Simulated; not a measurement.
CsNi:

```
Cs Ni
1.0
    -2.22025    2.22025    3.10252
     2.22025   -2.22025    3.10252
     2.22025    2.22025   -3.10252
Cs Ni
1 1
Cartesian
  0.0000 0.0000 3.1025
  0.0000 0.0000 0.0000
```

The cell was built by a generator and needn't be a form met in nature.

- Program: an electronic-structure code
- Task: single point
- Functional: PBE
- Potentials or basis: all-electron LAPW, scalar-relativistic
- Cutoff: 176 eV (chosen from the basis error)
- Basis error allowed: 0.001 eV/atom
- k mesh: 9 × 9 × 9
- Occupations: fermi-dirac, width 0.05 eV
- Spin: collinear spin, ferromagnetic start
- Starting moments: [0.0, 1.0] μB

On this cell: pressure 3.1 GPa; largest force under 0.003 eV/Å; net moment 0.65 μB per cell; site moments Cs +0.02; Ni +0.64 μB; band gap on the k mesh none (metal or under the smearing width).

The same run follows on a disturbed copy (atoms moved at random, drawn with an rms of 0.05 Å):

```
Cs Ni
1.0
    -2.22025    2.22025    3.10252
     2.22025   -2.22025    3.10252
     2.22025    2.22025   -3.10252
Cs Ni
1 1
Direct
  0.50286 0.49702 0.99439
  0.00336 0.01167 0.00516
```

Q: What does the disturbed cell give?

A: The energy (extrapolated to zero smearing) moves by +1.0 meV/atom; pressure 3.1 GPa; largest force 0.069 eV/Å; net moment 0.65 μB per cell; site moments Cs +0.02; Ni +0.63 μB; band gap on the k mesh none (metal or under the smearing width).

Forces in eV/Å, atoms in the order of the input:
```
Cs   0.066 -0.009  0.017
Ni  -0.066  0.009 -0.017
```

Stress tensor (GPa, compression positive):
```
3.00 0.00 0.00
0.00 3.02 0.00
0.00 0.00 3.25
```

Timing: of two timed runs behind this (PBE single point; inputs of 2 atoms), the shorter needed 38 s of wall time and the longer 4.1 min, on 2 threads of Intel Xeon Platinum 8259CL (Skylake/Cascade Lake). Launch command: `dft run input.yaml --threads 2 --pin off --max-ram 6144MiB --backend cpu --events-out ev --progress --plain --runs-dir out`. The hosts were shared, so the times are rough. The program was a development build.
